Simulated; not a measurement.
# Photoemission of Ti on a ZnO sheet in every 6 sites, part 2 of 3

What would XPS and angle-resolved spectra of Ti on a ZnO sheet in every 6 sites look like?

DFT, r2SCAN, plane-wave PAW, default files, scalar-relativistic.

So far: The structure; The plain sheet; Relaxing the atoms.

## 4. Bands, DOS and potential

The main run: bands along the zone's path, the projected DOS and the planar potential. The cell holds 3 small cells, so the bands are unfolded. It starts from the last accepted geometry of the run before, which hadn't met its force target.

input.yaml reads:

```yaml
crystal:
  lattice:
    - [4.935, 2.8492235785, 0.0]
    - [-4.935, 2.8492235785, 0.0]
    - [0.0, 0.0, 16.0661911517]
  atoms:
    - { symbol: Ti, position: [0.33591607, 0.65914484, 0.47429194], spin: 1.0 }
    - { symbol: Zn, position: [0.33736269, 0.20973898, 0.40200879], spin: 0.3 }
    - { symbol: Zn, position: [0.87802241, 1.0945448, 0.42755965], spin: 0.3 }
    - { symbol: O, position: [-0.04118226, 0.44406394, 0.47423549] }
    - { symbol: O, position: [0.49321092, 0.98382409, 0.4176629], spin: 0.3 }
    - { symbol: Zn, position: [0.76780382, 0.62244475, 0.442099], spin: 0.3 }
    - { symbol: O, position: [0.5579019, 0.63930109, 0.54438497] }
magnetization:
  spin_polarized: true
kpoints:
  mp_grid: { grid: [12, 12, 1] }
scf:
  occupations: { method: fermi_dirac, width: 0.03 }
  n_extra_bands: 10
hamiltonian:
  xc: r2scan
  pseudopotentials: { kind: paw }
output:
  forces: true
  write_potential: true
  volumetric_format: []
  dos:
    projected: true
    de: 0.05
    e_range: [-30, 12]
    method: { smearing: { sigma: 0.15, scheme: gaussian } }
  eigenstates:
    kpoints:
      - [0.0, 0.0, 0.0]
      - [-0.05, 0.0, 0.0]
      - [-0.1, 0.0, 0.0]
      - [-0.15, 0.0, 0.0]
      - [-0.2, 0.0, 0.0]
      - [-0.25, 0.0, 0.0]
      # [... 39 more points ...]
      - [0.0, -0.1, 0.0]
      - [0.0, -0.05, 0.0]
    e_range: [-10.0, 5.0]
    unfold: { supercell_matrix: [[2, 1, 0], [-1, 1, 0], [0, 0, 1]] }
efield:
  axis: 3
  dipole_correction: true
```

Run with:

```
dft run input.yaml --threads 4 --pin off --max-ram 12288MiB --backend cpu --events-out ev --progress --plain --runs-dir out
```

Numbers of over 12 decimals in the logs are rounded to 6 here.

Log:

```text
[...]
Crystal: 7 atoms, lattice volume = 451.811 Å³
Basis set: ecut = 500 eV, 11501 PW (Γ), exchange–correlation on 180×180×480 points (64 copies of the dense FFT grid, shifted against one another)
Bands: 43, of which v1, the nominal top of the filled ones, is band 33 counted from 1 (32 counted from 0)
Symmetry: 1 space group operations
k-points: 74 of 144 (time reversal used)
[...]
Starting moments: Σ|m| = 2.2 μB on 5 of 7 sites
[...]
SCF iter   1: F=—  HF=-14190.262729 eV  |F-HF|=—  |Δ(HF+E_count)|=         —  Δρ=3.63e-2 (↑3.63e-2 ↓3.56e-2)  dr2=2.52e1  dr2_τ=4.43e-1  dr2_m=8.60e-1  M=0.102 μB ∫|m|=0.501 μB  β_m=0.31  ethr=3.10e-3  p=-0.000 e·Å  D=-2.15e-7 V/Å  ΔV_dip=0.00 eV  dr2_dipole=7.12e-1  V_vac-E_F(+/−)=5.30/5.30 eV  ⟨swp⟩=10.5  Hψ=32675  notcnv=0
[...]
SCF iter  20: F=-14188.342114 eV  HF=-14188.342114 eV  |F-HF|=3.09e-10  |Δ(HF+E_count)|=   1.33e-9  Δρ=1.45e-7 (↑1.45e-7 ↓1.20e-7)  dr2=5.04e-11  dr2_τ=1.76e-12  dr2_m=5.99e-11  M=-0.000 μB ∫|m|=0.000 μB  ethr=1.00e-12  p=-0.276 e·Å  D=-1.11e-1 V/Å  ΔV_dip=1.78 eV  dr2_dipole=2.06e-13  V_vac-E_F(+/−)=5.32/3.54 eV  ⟨swp⟩=16.7  Hψ=45746  notcnv=0
SCF 1 converged in 20 iterations: F = -14188.342114 eV  dr2 = 5.04e-11
[...]
WARN: the starting moments were not kept: the SCF closed with an absolute magnetisation of 4.2e-5 μB, where they sum to 2.2 μB in size (5 sites). That is at most 0.1 of that sum. Measured as dr2_m measures the in/out step, that magnetisation stands 1.4e-10 eV from none, at or under the dr2_threshold of 1.0e-7 eV: it is no larger than a step whose dr2_m would equal this threshold. The system may hold no moment; this S [...]
[...]
this state was not tested for a lower state beside it, because the mixer in use, unlike msr1, does not test its closes by its own steps (another_mixer; see scf.mixing.algorithm and scf.lower_state_search)
NSCF: frozen V_eff on 47 k-points
efield: sawtooth ramp at fractional position 0.9232 (kept from the solve that this one continues, or follows in the run), width 0.1000; the density the first Hamiltonian is built on has a dipole p = -0.276 e·Å; the dipole correction subtracts the counter field D = -1.11e-1 V/Å, which shifts the + side's vacuum level by +1.78 eV against the − side's; the planar-averaged density in the ramp window peaks in size at 1.4e-6 e/Å³
SCF converged after 20 iterations
Magnetization: -0.0000 μB (33.0000 up, 33.0000 down)
Absolute magnetization: 0.0000 μB (∫|ρ↑−ρ↓|, with the PAW one-centre terms)
[...]
Per-site moments (μB) at R_I (Å): [(4.756089375592153e-6, 0.717341), (-2.736989720803598e-7, 0.788357), (-5.684619018438582e-8, 0.806673), (-2.9810811739019464e-6, 0.770184), (-7.178964229623201e-7, 0.760157), (-1.4274132772265155e-7, 0.781692), (-4.949886404772178e-7, 0.717341)]
Free energy (F): -14188.342114 eV
[...]
Internal energy: -14188.342114 eV  (E = F + TS)
E sigma→0 (E₀):  -14188.342114 eV
Entropy (-TS):   -0.000000 eV (-0.000 meV/atom)
Fermi energy:    -1.629175 eV
Dipole field:    D = -0.110623 V/Å  (p = -0.276211 e·Å, saw-weighted, corrected)
Work function:   Φ+ = 5.3214 eV   Φ− = 3.5441 eV
Levels:          The Fermi level and band energies are counted from a zero that moves with the ramp; work functions are not
[...]
--- Forces (eV/Å), atoms counted from 1 ---
  atom   1  Ti     0.56497666    -0.17710958    -0.09118229
  atom   2  Zn     0.10891468    -0.19182121     0.16334109
  atom   3  Zn    -0.31154461     0.01007901     0.12054010
  atom   4  O      0.26643809     0.69670261     0.11293986
  atom   5  O     -0.00481672    -0.29909675    -0.07182932
  atom   6  Zn     0.14923918     0.25755194     0.34189329
  atom   7  O     -0.77319858    -0.29630610    -0.57568858
  max |Σ_I F_I| component: 1.42e-5 eV/Å
--- Band table (eV; the first three rows and the last of 148) ---
  k-point 0 ↑: bands = [... 29 lower, -5.2712, -4.8270, -4.5071, -2.1011, -0.8136, -0.5419, 0.3490, 0.3899, ... 6 higher]
  k-point 1 ↑: bands = [... 29 lower, -5.2671, -4.8189, -4.4960, -2.1813, -0.7807, -0.4915, 0.2621, 0.4496, ... 6 higher]
  k-point 2 ↑: bands = [... 29 lower, -5.2585, -4.8049, -4.4596, -2.3982, -0.6781, -0.3855, 0.1899, 0.5028, ... 6 higher]
  k-point 73 ↓: bands = [... 29 lower, -5.1806, -4.7967, -4.3697, -2.0776, -1.1891, -0.3841, 0.0677, 0.4199, ... 6 higher]
```

Run time: 8.1 min. Hardware: 4 threads of Arm Neoverse V1, shared host; peak memory 3.4 GiB; 32 min of CPU time.

This step gave:

```yaml
free_energy: -14188.3421 eV
fermi_energy: -1.629 eV
symmetry_operations: 1
gap_on_the_k_mesh: 0.8885 eV
share_of_occupied_states_in_no_projected_shell: 0.0161 of the occupied states in the window
ionisation_potential_upper_face: 5.770 eV
upper_vacuum_level_less_the_lowest_empty_level_kohn_sham_affinity: 4.881 eV
ionisation_potential_lower_face: 3.993 eV
```

A(k,E), total, spin up over k along the path and E. Zero: valence-band maximum.

Values in eV⁻¹, 12 rows by 16 columns, each cell a mean:
```
0.51 0.59 0.76 0.73 0.88 1.13 1.07 1.14 0.97 0.72 0.63 0.60 0.72 0.80 0.63 0.51
0.36 0.54 0.61 0.53 0.72 0.61 0.44 0.46 0.69 0.65 0.54 0.61 0.56 0.53 0.42 0.34
0.73 0.75 0.71 0.81 0.81 0.87 0.94 0.96 0.86 0.81 0.82 0.78 0.79 0.77 0.78 0.71
0.24 0.05 0.03 0.03 0.04 0.07 0.22 0.18 0.08 0.04 0.03 0.03 0.03 0.03 0.09 0.29
0.35 0.32 0.21 0.03 0.15 0.14 0.11 0.12 0.18 0.17 0.05 0.02 0.02 0.13 0.30 0.36
0.03 0.04 0.18 0.36 0.11 0.04 0.04 0.03 0.04 0.12 0.46 0.56 0.49 0.30 0.05 0.04
0.79 0.78 0.78 0.71 0.87 0.87 0.84 0.85 0.83 0.78 0.58 0.55 0.50 0.63 0.78 0.79
1.02 0.94 1.16 1.25 1.12 0.94 1.12 1.02 1.09 1.07 1.00 1.01 1.07 1.02 1.00 1.09
0.96 0.91 0.64 0.60 0.57 0.88 0.89 0.81 0.68 0.58 0.62 0.65 0.68 0.72 0.72 0.90
1.45 1.35 1.61 1.60 1.70 1.41 1.52 1.58 1.62 1.64 1.67 1.77 1.81 1.79 1.55 1.50
2.78 2.86 2.68 2.63 2.61 2.75 2.62 2.61 2.51 2.60 2.62 2.79 2.78 2.80 2.69 2.70
0.09 0.15 0.30 0.32 0.28 0.13 0.09 0.12 0.27 0.30 0.29 0.25 0.12 0.11 0.10 0.09
```
Columns: k along the path (Å⁻¹) from 0 to 3.01; rows upwards: E (eV) from -9.25 to 4.88.

A(k,E), total, spin dn over k along the path and E. Zero: valence-band maximum.

Ten even steps from '_' (0.01 eV⁻¹) to '@' (4.10 eV⁻¹), each cell a mean:
```
................::----::::::----........______........__....
..........::::::......::::::::::::........::::::....::......
____..........::........__________....................______
::::....________....::::::::::::::::....::::..............::
____..::..::::....::..________..::::..::::....::........____
..........______......::::::::........______________....::..
____________________________________________________________
....____________________________________________________....
____....____________________________________________....____
__________....________________________............__________
______________________________________............__________
....::......__....::::::::::::::::..________..........::::..
........::::::::::..................::::::::................
::::::--------------::::::::::--------::::::::----::::::::::
----::..............::----::::::::::::::::............::----
....::..............................____....................
........::::::::::..........................::::::::::::....
::::::::::::::::::::::------::::------------::::::::::::::--
%%%%%%@@@@@@@@@@@@@@%%%%%%%%%%@@@@@@@@@@@@@@@@@@%%%%%%%%%%%%
******++++++++++++++****++++++++==++++++++**********++++****
........................__..................................
____________________________________________________________
```
Columns: k along the path (Å⁻¹) from 0 to 3.01; rows upwards: E (eV) from -9.25 to 4.88.

Peaks of A(k,E) at the labelled points: for each region the eleven nearest the zero at most, each over 6 % of that point's highest, less those above the energy where the solved bands run out; weight and spread sum the levels within three half widths or 0.3 eV, so near peaks share levels. Peaks of the spectral function:

| point | weight on | E (eV) | A (1/eV) | weight near the peak | rms spread of levels (eV) |
| --- | --- | --- | --- | --- | --- |
| K | total | -3.97 | 3.859 | 1.293 | 0.144 |
| K | total | -3.69 | 4.806 | 1.293 | 0.144 |
| K | total | -3.19 | 4.328 | 0.655 | 0 |
| K | total | -2.75 | 4.441 | 0.669 | 0 |
| K | total | -2.43 | 4.197 | 0.636 | 0 |
| K | total | -0.03 | 5.499 | 0.882 | 0 |
| K | total | 1.27 | 4.723 | 1.268 | 0.134 |
| K | total | 1.53 | 3.599 | 1.268 | 0.134 |
| K | total | 2.45 | 6.647 | 1.209 | 0.02 |
| K | total | 3.01 | 4.045 | 0.635 | 0 |
| K | total | 3.89 | 3.871 | 0.6 | 0 |
| Γ | total | -3.97 | 5.596 | 1.413 | 0.142 |
| Γ | total | -3.69 | 3.839 | 1.413 | 0.142 |
| Γ | total | -3.19 | 4.554 | 0.69 | 0 |
| Γ | total | -2.75 | 4.421 | 0.663 | 0 |
| Γ | total | -2.43 | 4.777 | 0.727 | 0 |
| Γ | total | -0.03 | 1.495 | 0.236 | 0 |
| Γ | total | 1.27 | 3.728 | 1.463 | 0.132 |
| Γ | total | 1.53 | 5.846 | 1.463 | 0.132 |
| Γ | total | 2.45 | 8.737 | 1.581 | 0.02 |
| Γ | total | 3.01 | 4.686 | 0.731 | 0 |
| Γ | total | 3.89 | 5.28 | 0.799 | 0 |
| M | total | -3.55 | 3.691 | 1.12 | 0.148 |
| M | total | -3.25 | 4.369 | 1.202 | 0.15 |
| M | total | -2.75 | 3.728 | 0.568 | 0 |
| M | total | -2.01 | 3.961 | 0.623 | 0 |
| M | total | -1.35 | 3.897 | 0.605 | 0 |
| M | total | 1.61 | 3.348 | 0.53 | 0 |
| M | total | 2.09 | 4.31 | 1.32 | 0.132 |
| M | total | 2.37 | 4.263 | 1.32 | 0.132 |
| M | total | 3.03 | 3.801 | 0.585 | 0 |
| M | total | 3.51 | 4.029 | 1.185 | 0.146 |
| M | total | 3.81 | 3.824 | 1.185 | 0.146 |

Edge weights, by row:

| state (among the solved points) | E (eV) | k1 | k2 | k3 | weight |
| --- | --- | --- | --- | --- | --- |
| valence top | -0.023 | 0.3333 | 0.3333 | 0 | 0.441 |
| valence top | -0.023 | 0.6667 | 0.6667 | 0 | 0.441 |
| valence top | -0.023 | 0 | 0 | 0 | 0.118 |
| conduction bottom | 1.264 | 0.6667 | 0.6667 | 0 | 0.362 |
| conduction bottom | 1.264 | 0.3333 | 0.3333 | 0 | 0.362 |
| conduction bottom | 1.264 | 0 | 0 | 0 | 0.277 |

The DOS has structure finer than the step of the table below, so its rows give means over 1 eV, whole bins alone (the curve runs from -22.1 to 4.97 eV). Peaks (eV: height): total -18.4: 7.14, -6.8: 27.3, -3.9: 9.82, -3.1: 6.86; Zn 3d -6.8: 25.9; O 2p -5.5: 3.14, -3.9: 6.88, -3.1: 5.43, -2.3: 2.35; Zn 4s -5.5: 1.25, -2.2: 0.886, 1.8: 0.895, 4.2: 0.730; Ti 3d -3.9: 1.24, 1.7: 3.28, 2.4: 3.80, 3.9: 2.57.

* holds the states left over by the projection beside any projected weight of its own, shared among the starred shells. The DOS by E, zero at the valence-band maximum; means over each step; 7 of 9 lines; values in states/eV/cell:

| E (eV) | total | Zn 3d | O 2p | Zn 4s | Ti 3d | Zn 4p* | Ti 4s |
| --- | --- | --- | --- | --- | --- | --- | --- |
| -21 | 0.00563 | 7.0e-5 | 1.3e-5 | 3.1e-4 | 1.4e-4 | 0 | 3.9e-4 |
| -20 | 3.89 | 0.0634 | 0.00816 | 0.160 | 0.118 | 0 | 0.151 |
| -19 | 0.747 | 0.00672 | 0.00317 | 0.0129 | 0.0351 | 0 | 0.0191 |
| -18 | 1.36 | 0.00979 | 0.00636 | 0.0210 | 0.0662 | 0 | 0.0380 |
| -17 | 0 | 0 | 0 | 0 | 0 | 0 | 0 |
| -16 | 0 | 0 | 0 | 0 | 0 | 0 | 0 |
| -15 | 0 | 0 | 0 | 0 | 0 | 0 | 0 |
| -14 | 0 | 0 | 0 | 0 | 0 | 0 | 0 |
| -13 | 0 | 0 | 0 | 0 | 0 | 0 | 0 |
| -12 | 0 | 0 | 0 | 0 | 0 | 0 | 0 |
| -11 | 0 | 0 | 0 | 0 | 0 | 0 | 0 |
| -10 | 0 | 0 | 0 | 0 | 0 | 0 | 0 |
| -9 | 0.0524 | 0.0287 | 0.0154 | 0.00593 | 0.00160 | 1.3e-4 | 4.8e-4 |
| -8 | 7.96 | 6.22 | 1.31 | 0.279 | 0.104 | 0.0114 | 0.0184 |
| -7 | 21.3 | 20.0 | 0.932 | 0.138 | 0.124 | 0.0211 | 0.0296 |
| -6 | 3.56 | 1.62 | 0.995 | 0.686 | 0.191 | 0.0183 | 0.0111 |
| -5 | 3.53 | 0.743 | 1.94 | 0.407 | 0.313 | 0.0543 | 0.0252 |
| -4 | 7.13 | 0.733 | 4.90 | 0.276 | 0.840 | 0.147 | 0.0683 |
| -3 | 4.59 | 0.238 | 3.62 | 0.214 | 0.291 | 0.0943 | 0.0276 |
| -2 | 1.85 | 0.113 | 0.992 | 0.395 | 0.154 | 0.0643 | 0.0815 |
| -1 | 1.27 | 0.0438 | 0.357 | 0.430 | 0.159 | 0.137 | 0.0791 |
| 0 | 0.717 | 0.0145 | 0.0879 | 0.230 | 0.137 | 0.152 | 0.0378 |
| 1 | 1.04 | 0.0159 | 0.123 | 0.203 | 0.496 | 0.122 | 0.0328 |
| 2 | 5.16 | 0.0376 | 0.572 | 0.581 | 2.78 | 0.696 | 0.207 |
| 3 | 3.36 | 0.0159 | 0.335 | 0.345 | 1.26 | 0.985 | 0.0491 |
| 4 | 4.79 | 0.0174 | 0.717 | 0.378 | 1.86 | 1.16 | 0.152 |

This run's widths, added to any smearing of the DOS itself: Gaussian 0.6 eV, Lorentzian 0.05 eV plus 0.03 an eV of depth. Table of intensity by binding energy, zero at the valence-band maximum; values in % of the maximum within 13 eV:

| binding energy (eV) | 21.2 eV | 60 eV | 1486.7 eV | 2984.3 eV | 5950 eV |
| --- | --- | --- | --- | --- | --- |
| -1 | 0.444 | 0.300 | 0.147 | 0.182 | 0.295 |
| 0 | 4.83 | 2.69 | 1.04 | 2.35 | 6.64 |
| 1 | 11.2 | 5.98 | 1.93 | 4.30 | 12.2 |
| 2 | 24.5 | 12.7 | 2.50 | 4.58 | 11.6 |
| 3 | 83.5 | 42.5 | 4.51 | 5.90 | 10.6 |
| 4 | 97.7 | 47.1 | 7.98 | 9.73 | 15.5 |
| 5 | 38.9 | 20.9 | 7.39 | 9.25 | 15.6 |
| 6 | 26.6 | 24.1 | 18.0 | 20.7 | 30.2 |
| 7 | 56.8 | 99.6 | 99.5 | 99.4 | 99.5 |
| 8 | 34.0 | 39.9 | 36.1 | 37.0 | 39.9 |
| 9 | 3.45 | 3.78 | 3.33 | 3.47 | 3.94 |
| 10 | 0.945 | 1.14 | 1.02 | 1.07 | 1.22 |
| 11 | 0.507 | 0.618 | 0.549 | 0.598 | 0.721 |
| 12 | - | 0.410 | 0.367 | 0.422 | 0.552 |
| 13 | - | 0.312 | 0.286 | 0.355 | 0.512 |
| 14 | - | 0.271 | 0.260 | 0.354 | 0.562 |
| 15 | - | 0.278 | 0.282 | 0.424 | 0.735 |
| 16 | - | 0.363 | 0.389 | 0.641 | 1.19 |
| 17 | - | 0.754 | 0.821 | 1.44 | 2.77 |
| 18 | - | 4.90 | 5.07 | 9.13 | 17.8 |
| 19 | - | 5.32 | 6.38 | 11.7 | 23.1 |
| 20 | - | 7.16 | 11.5 | 21.8 | 44.1 |
| 21 | - | 1.38 | 2.20 | 4.14 | 8.40 |
| 22 | - | 0.398 | 0.575 | 1.05 | 2.10 |

Maxima picked by a test of local sharpness, so broad peaks and shoulders can be missing; peaks within 0.45 eV of a curve's cut are left out. Valence peaks, by row:

| photon energy (eV) | binding energy (eV) | height (% of the maximum within 13 eV) | main shell | its share (%) |
| --- | --- | --- | --- | --- |
| 21.2 | 7.102 | 57.6 | Zn 3d | 65.46 |
| 21.2 | 5.452 | 37.73 | O 2p | 78.4 |
| 21.2 | 3.902 | 100 | O 2p | 84.64 |
| 21.2 | 3.052 | 83.96 | O 2p | 91.95 |
| 21.2 | 1.052 | 11.29 | O 2p | 72.83 |
| 60 | 19.85 | 7.448 | O 2s | 84.63 |
| 60 | 18.45 | 8.231 | O 2s | 87.88 |
| 60 | 7.052 | 100 | Zn 3d | 91.39 |
| 60 | 3.852 | 48.53 | O 2p | 74.35 |
| 60 | 3.052 | 42.82 | O 2p | 86.83 |
| 60 | 1.052 | 6.041 | O 2p | 63.15 |
| 1487 | 19.9 | 11.84 | O 2s | 94.41 |
| 1487 | 18.5 | 8.555 | O 2s | 96.3 |
| 1487 | 7.052 | 100 | Zn 3d | 98.93 |
| 1487 | 4.002 | 8 | Zn 3d | 58.22 |
| 2984 | 19.9 | 22.29 | O 2s | 93.99 |
| 2984 | 18.5 | 15.46 | O 2s | 96.33 |
| 2984 | 7.052 | 100 | Zn 3d | 97.9 |
| 2984 | 4.002 | 9.758 | Zn 3d | 47.17 |
| 2984 | 2.352 | 6.267 | Zn 4s | 51.29 |
| 5950 | 19.9 | 45.1 | O 2s | 92.04 |
| 5950 | 18.5 | 30.17 | O 2s | 95.39 |
| 5950 | 7.052 | 100 | Zn 3d | 94.59 |
| 5950 | 4.002 | 15.55 | Zn 4s | 41.07 |
| 5950 | 2.302 | 15.13 | Zn 4s | 73.39 |
| 5950 | 0.9515 | 12.28 | Zn 4s | 82.09 |

From the valence-band maximum. The planar mean, electrostatic potential by z:

| z (Å) | planar mean, electrostatic potential (eV) |
| --- | --- |
| 0.0 | 4.40 |
| 0.5 | 3.99 |
| 1.0 | 3.99 |
| 1.5 | 3.99 |
| 2.0 | 3.99 |
| 2.5 | 3.99 |
| 3.0 | 3.99 |
| 3.5 | 3.99 |
| 4.0 | 3.98 |
| 4.5 | 3.93 |
| 5.0 | 3.72 |
| 5.5 | 2.88 |
| 6.0 | -0.636 |
| 6.5 | -7.78 |
| 7.0 | -10.9 |
| 7.5 | -8.43 |
| 8.0 | -2.74 |
| 8.5 | 0.851 |
| 9.0 | 2.85 |
| 9.5 | 5.26 |
| 10.0 | 5.68 |
| 10.5 | 5.75 |
| 11.0 | 5.77 |
| 11.5 | 5.77 |
| 12.0 | 5.77 |
| 12.5 | 5.77 |
| 13.0 | 5.77 |
| 13.5 | 5.77 |
| 14.0 | 5.77 |
| 14.5 | 5.77 |
| 15.0 | 5.58 |
| 15.5 | 5.03 |

The intensity has structure finer than the step of the table below, so its rows give means over 1 eV, whole bins alone (the curve runs from -22.1 to 1.47 eV). Peaks (eV: height): Ti L-alpha -3.8: 99.2, -0.2: 26.4; Zn L-alpha -7.0: 99.9; O K -7.8: 25.5, -3.9: 99.2, -3.0: 82.5; O K, E along x -8.0: 51.1, -4.7: 56.2, -3.7: 71.3, -2.9: 64.4; O K, E along y -5.5: 62.4, -3.8: 80.8, -2.9: 111.

Shapes are the site's partial DOS without matrix elements, which overweights lines from ligand s bands. The intensity by emission energy less the core level's binding energy, zero at the valence-band maximum; means over each step; values in % of the unpolarised maximum:

| emission energy less the core level's binding energy (eV) | Ti L-alpha | Zn L-alpha | O K | O K, E along x | O K, E along y | O K, E along z |
| --- | --- | --- | --- | --- | --- | --- |
| -21 | 2.15 | 0.240 | 0.0778 | 0.0645 | 0.0725 | 0.0964 |
| -20 | 8.09 | 0.399 | 0.157 | 0.0884 | 0.143 | 0.240 |
| -19 | 6.90 | 0.359 | 0.162 | 0.0913 | 0.0995 | 0.294 |
| -18 | 5.53 | 0.332 | 0.165 | 0.102 | 0.0919 | 0.303 |
| -17 | 1.08 | 0.343 | 0.109 | 0.113 | 0.0952 | 0.118 |
| -16 | 0.494 | 0.408 | 0.120 | 0.137 | 0.111 | 0.111 |
| -15 | 0.347 | 0.512 | 0.144 | 0.170 | 0.135 | 0.125 |
| -14 | 0.307 | 0.669 | 0.180 | 0.220 | 0.168 | 0.150 |
| -13 | 0.319 | 0.918 | 0.234 | 0.296 | 0.218 | 0.188 |
| -12 | 0.376 | 1.34 | 0.323 | 0.428 | 0.295 | 0.247 |
| -11 | 0.501 | 2.17 | 0.489 | 0.692 | 0.431 | 0.343 |
| -10 | 0.804 | 4.15 | 0.893 | 1.42 | 0.727 | 0.531 |
| -9 | 2.42 | 11.7 | 3.45 | 7.28 | 1.92 | 1.15 |
| -8 | 11.2 | 49.3 | 21.0 | 41.6 | 15.1 | 6.21 |
| -7 | 14.7 | 90.6 | 18.7 | 18.7 | 20.5 | 16.7 |
| -6 | 23.1 | 34.2 | 21.4 | 25.8 | 28.4 | 9.99 |
| -5 | 40.1 | 12.1 | 40.2 | 46.8 | 39.2 | 34.6 |
| -4 | 82.7 | 7.51 | 83.7 | 58.1 | 65.9 | 127 |
| -3 | 41.3 | 4.13 | 69.2 | 54.7 | 87.0 | 65.9 |
| -2 | 20.1 | 2.23 | 23.0 | 20.9 | 26.8 | 21.5 |
| -1 | 19.0 | 1.28 | 8.12 | 9.05 | 6.66 | 8.64 |
| 0 | 15.8 | 0.825 | 2.76 | 3.56 | 2.59 | 2.14 |

(Continued in part 3 of 3.)

[Logs are printed without paths, hosts, clocks, repeated set-up lines and the standing remarks that a program may print on its own settings, such as how far it seeks lower states.]

[Hosts, paths, dates, database ids (printed as entryN), source tags and the programs' standing remarks are cut or masked in the printed files.]

[Maps of the electrostatic potential energy from the program leave out the sawtooth potential of an applied field or a dipole correction, so their vacuum need not be flat; work functions include it.]
